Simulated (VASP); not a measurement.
## VASP 6.6.1 run: MgTe

INCAR

```
GGA = PE
LREAL = .FALSE.
ISIF = 2
ISMEAR = -1
LCHARG = .FALSE.
NBANDS = 11
NSW = 0
LASPH = .TRUE.
ALGO = Fast
NELM = 120
LWAVE = .FALSE.
IBRION = -1
EDIFF = 1E-7
ENCUT = 520
PREC = Accurate
SIGMA = 0.02
```

KPOINTS

```
KPOINTS created by Atomic Simulation Environment
0
Gamma
8 8 8
0 0 0
```

POSCAR

```
Mg Te
 1.0000000000000000
     0.0382353477000000    3.2390157776000001    3.2390157776000001
     3.2390157776000001    0.0382353477000000    3.2390157776000001
     3.2390157776000001    3.2390157776000001    0.0382353477000000
 Mg  Te
   1   1
Cartesian
  0.0072194403568194  0.0072194403568194  0.0072194403568194
  1.6218472853681809  1.6218472853681809  1.6218472853681809
```

The recommended PBE PAW datasets give the neutral cell 8 valence electrons.

Command

```
mpirun -np 1 vasp_std
```

OSZICAR

```
N       E                     dE             d eps       ncg     rms          rms(c)
DAV:   1     0.226111011777E+02    0.22611E+02   -0.29281E+03  1430   0.544E+02
DAV:   2    -0.500412582652E+01   -0.27615E+02   -0.26645E+02  1744   0.813E+01
DAV:   3    -0.656216778003E+01   -0.15580E+01   -0.15555E+01  1794   0.212E+01
DAV:   4    -0.658577278337E+01   -0.23605E-01   -0.23604E-01  1682   0.311E+00
DAV:   5    -0.658636079990E+01   -0.58802E-03   -0.58801E-03  1798   0.456E-01    0.287E+00
RMM:   6    -0.641568987079E+01    0.17067E+00   -0.14281E-01  1430   0.152E+00    0.191E+00
RMM:   7    -0.639208463381E+01    0.23605E-01   -0.13799E-01  1455   0.160E+00    0.869E-01
RMM:   8    -0.639485826165E+01   -0.27736E-02   -0.87976E-03  1474   0.585E-01    0.189E-01
RMM:   9    -0.639471761845E+01    0.14064E-03   -0.15070E-03  1691   0.244E-01    0.877E-02
RMM:  10    -0.639483324166E+01   -0.11562E-03   -0.43531E-04  1723   0.127E-01    0.620E-02
RMM:  11    -0.639483940047E+01   -0.61588E-05   -0.54693E-05  1614   0.502E-02    0.800E-03
RMM:  12    -0.639484101898E+01   -0.16185E-05   -0.10702E-05  1767   0.238E-02    0.157E-02
RMM:  13    -0.639484098078E+01    0.38198E-07   -0.25624E-06  1732   0.112E-02    0.473E-03
RMM:  14    -0.639484096845E+01    0.12330E-07   -0.78892E-07  1637   0.603E-03
   1 F= -.63948410E+01 E0= -.63948410E+01  d E =-.184660E-10
```

From OUTCAR

```
k-points           NKPTS =     65   k-points in BZ     NKDIM =     65   number of bands    NBANDS=     11

   NELECT =       8.0000    total number of electrons

   dimension x,y,z NGX =    36 NGY =   36 NGZ =   36
   dimension x,y,z NGXF=    72 NGYF=   72 NGZF=   72

  energy-cutoff  :      520.00
  volume of cell :       66.76
      direct lattice vectors                 reciprocal lattice vectors
     0.038235348  3.239015778  3.239015778    -0.157128503  0.155295301  0.155295301
     3.239015778  0.038235348  3.239015778     0.155295301 -0.157128503  0.155295301
     3.239015778  3.239015778  0.038235348     0.155295301  0.155295301 -0.157128503

 k-points in reciprocal lattice and weights: KPOINTS created by Atomic Simulation Env
   0.00000000  0.00000000  0.00000000       0.002
   0.12500000  0.00000000  0.00000000       0.012
   0.25000000  0.00000000  0.00000000       0.012
   0.37500000 -0.00000000 -0.00000000       0.012
   0.50000000  0.00000000  0.00000000       0.006
   0.12500000  0.12500000 -0.00000000       0.012
   0.25000000  0.12500000 -0.00000000       0.023
   0.37500000  0.12500000  0.00000000       0.023
   ...

 E-fermi :   2.3744

 k-point     1 :       0.0000    0.0000    0.0000
  band No.  band energies     occupation
      1      -8.2626      2.00000
      2       1.8803      2.00000
      3       1.9912      2.00000
      4       1.9912      2.00000
      5       4.4102      0.00000
      6       7.3096      0.00000
      7       7.4759      0.00000
      8       7.4759      0.00000
      9      10.5487      0.00000
     10      10.5487      0.00000
     11      10.7060      0.00000

 k-point     2 :       0.1250    0.0000    0.0000
  band No.  band energies     occupation
      1      -8.1854      2.00000
      2       1.1901      2.00000
      3       1.8235      2.00000
      4       1.9147      2.00000
      5       5.0489      0.00000
      6       7.3982      0.00000
      7       7.5078      0.00000
      8       7.6440      0.00000
      9      10.0329      0.00000
     10      10.0846      0.00000
     11      11.2349      0.00000

 k-point     3 :       0.2500    0.0000    0.0000
  band No.  band energies     occupation
      1      -7.9838      2.00000
      2      -0.0245      2.00000
      3       1.6690      2.00000
      4       1.7471      2.00000
      5       5.4075      0.00000
      6       7.6773      0.00000
      7       7.7837      0.00000
      8       8.1148      0.00000
      9       9.9228      0.00000
     10      10.0651      0.00000
     11      10.8161      0.00000

 k-point     4 :       0.3750   -0.0000   -0.0000
  band No.  band energies     occupation
      1      -7.7557      2.00000
      2      -0.9447      2.00000
      3       1.5330      2.00000
      4       1.5985      2.00000
      5       5.2484      0.00000
      6       7.5195      0.00000
      7       7.5992      0.00000
      8       9.1367      0.00000
      9      10.8047      0.00000
     10      10.9980      0.00000
     11      11.1335      0.00000

 k-point     5 :       0.5000    0.0000    0.0000
  band No.  band energies     occupation
      1      -7.6511      2.00000
      2      -1.2896      2.00000
      3       1.4809      2.00000
      4       1.5415      2.00000
      5       5.1576      0.00000
      6       7.4092      0.00000
      7       7.4872      0.00000
      8       9.3018      0.00000
      9      11.7322      0.00000
     10      12.5894      0.00000
     11      12.6191      0.00000

 ...

  Total        0.4784517      0.4784517      0.4784517     -0.0885893     -0.0885893     -0.0885893
  in kB       11.4825434     11.4825434     11.4825434     -2.1260873     -2.1260873     -2.1260873
  external PRESSURE =      11.4825434 kB  Pullay stress =       0.0000000 kB

 POSITION                                       TOTAL-FORCE (eV/Angst)
 -----------------------------------------------------------------------------------
      0.00722      0.00722      0.00722         0.001701      0.001701      0.001701
      1.62185      1.62185      1.62185        -0.001701     -0.001701     -0.001701
 -----------------------------------------------------------------------------------
    total drift:                                0.000239      0.000239      0.000239

  FREE ENERGIE OF THE ION-ELECTRON SYSTEM (eV)
  ---------------------------------------------------
  free  energy   TOTEN  =        -6.3948409684 eV

  energy  without entropy=       -6.3948409684  energy(sigma->0) =       -6.39484097
```

It converged. Results: gap between bands v and c on the k mesh 2.42 eV; least direct gap on the k mesh 2.42 eV; pressure 1.1 GPa. Band v is the last that the valence electrons fill when counted band by band, and c is the next.

On sound settings PBE gives a gap of 2.42 eV on its mesh and a pressure of 1.1 GPa for the intended cell.

The run took about 42 s on one core of a shared host (Intel Xeon Platinum 8488C) and held 0.24 GiB at most.
